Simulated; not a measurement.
# Structure search for Ta2Ru3

Level of theory: DFT PBE, scalar-relativistic, plane waves, PAW. All cells share a 420 eV cutoff and Γ-centred k meshes spaced at most about 0.3 Å⁻¹ (about 0.25 or finer for metals, 2π included). No spin polarisation.

The zero of energy is the elements' standard structures at the same level; no fitted shifts are applied.

These are static total energies at zero pressure. Only the structures computed here compete, so a lower one can exist. For metals, differences of a few meV/atom aren't resolved. Spin–orbit coupling, which can matter for Ta, is left out.

Invented guesses were relaxed alike, and ends that match in structure were merged. ΔE counts from the first row. Coordination counts all near atoms (those within 1.25 times the shortest distance at each site; a plus sign parts nearer from farther groups; a slash parts the counts of unlike sites). The ends were matched against large subsets of the Crystallography Open Database and the Materials Project, so a missing match doesn't prove that a structure is unreported.

```tsv
#	reached from	type and space group	atoms	Å³/atom	coordination	ΔE (meV/atom)	gap on mesh (eV)	in databases
1	Ta and Ru ordered on hcp sites	P-6m2 (No. 187)	10	15.6	Ta 12, Ru 12	0	0.00	no match
2	Ta and Ru ordered on fcc sites	I4/mmm (No. 139)	5	15.7	Ta 12, Ru 12	17	0.00	no match
3	Ta and Ru ordered on hcp sites	P6_3/mmc (No. 194)	10	15.7	Ta 12, Ru 12	55	0.00	no match
4	Ta and Ru ordered on hcp sites	P-6m2 (No. 187)	10	15.7	Ta 12/6+6, Ru 12	58	0.00	no match
5	Ta and Ru ordered on hcp sites	P-3m1 (No. 164)	10	15.7	Ta 12/6+6, Ru 12	85	0.00	no match
6	Ta and Ru ordered on fcc sites	R-3m (No. 166)	5	15.7	Ta 12, Ru 12	121	0.00	no match
```

The lowest: Space group P-6m2 (No. 187), hexagonal, a = 2.845 Å, c = 22.221 Å. Ta on its first site is surrounded by 6 Ru at 2.77–2.78 Å and 6 Ta at 2.84 Å; Ta on its second site is surrounded by 6 Ru at 2.76–2.87 Å and 6 Ta at 2.84 Å; Ru on a site of symmetry -6m2 has 6 Ta at 2.77 Å and 6 Ru at 2.84 Å; around Ru on a site of symmetry 3m lie 6 Ta at 2.76–2.78 Å and 6 Ru at 2.84 Å; Ru on a second site of symmetry 3m has 3 Ru at 2.64 Å, 6 Ru at 2.84 Å and 3 Ta at 2.87 Å; 1 more site not described. Its energy over the elements is +0.04 eV/atom. A positive value: parting into the elements would lower its energy. An observed structure of this formula, if there is one, may be missing.

```cif
data_structure
_symmetry_space_group_name_H-M 'P 1'
_symmetry_Int_Tables_number 1
_cell_length_a 2.8447
_cell_length_b 2.8447
_cell_length_c 22.2208
_cell_angle_alpha 90.000
_cell_angle_beta 90.000
_cell_angle_gamma 120.000
_cell_volume 155.73
loop_
_atom_site_label
_atom_site_type_symbol
_atom_site_fract_x
_atom_site_fract_y
_atom_site_fract_z
_atom_site_occupancy
Ta1 Ta 0.66667 0.33333 0.10037 1
Ta2 Ta 0.66667 0.33333 0.30119 1
Ta3 Ta 0.66667 0.33333 0.69881 1
Ta4 Ta 0.66667 0.33333 0.89963 1
Ru1 Ru 0.33333 0.66667 0.00000 1
Ru2 Ru 0.33333 0.66667 0.20113 1
Ru3 Ru 0.33333 0.66667 0.40696 1
Ru4 Ru 0.33333 0.66667 0.59304 1
Ru5 Ru 0.33333 0.66667 0.79887 1
Ru6 Ru 0.66667 0.33333 0.50000 1
```

The second: Space group I4/mmm (No. 139), tetragonal, a = 2.786 Å, c = 20.197 Å. Ta is surrounded by 4 Ta at 2.79 Å, 4 Ru at 2.87 Å and 4 Ta at 3.07 Å; Ru on a site of symmetry 4mm has 8 Ru at 2.66–2.79 Å and 4 Ta at 2.87 Å; Ru on a site of symmetry 4/mmm has 12 Ru at 2.66–2.79 Å. Counting all near atoms, the first and the second both have Ta 12, Ru 12. Cells relaxed within their symmetry can be saddle points.

```cif
data_structure
_symmetry_space_group_name_H-M 'I4/mmm'
_symmetry_Int_Tables_number 139
_cell_length_a 2.7861
_cell_length_b 2.7861
_cell_length_c 20.1971
_cell_angle_alpha 90.000
_cell_angle_beta 90.000
_cell_angle_gamma 90.000
_cell_volume 156.78
loop_
_atom_site_label
_atom_site_type_symbol
_atom_site_symmetry_multiplicity
_atom_site_Wyckoff_symbol
_atom_site_fract_x
_atom_site_fract_y
_atom_site_fract_z
_atom_site_occupancy
Ta1 Ta 4 e 0.50000 0.50000 0.30820 1
Ru1 Ru 4 e 0.50000 0.50000 0.08855 1
Ru2 Ru 2 a 0.00000 0.00000 0.00000 1
```

Some types were kept out of the candidates beforehand, so the set may lack a known form.
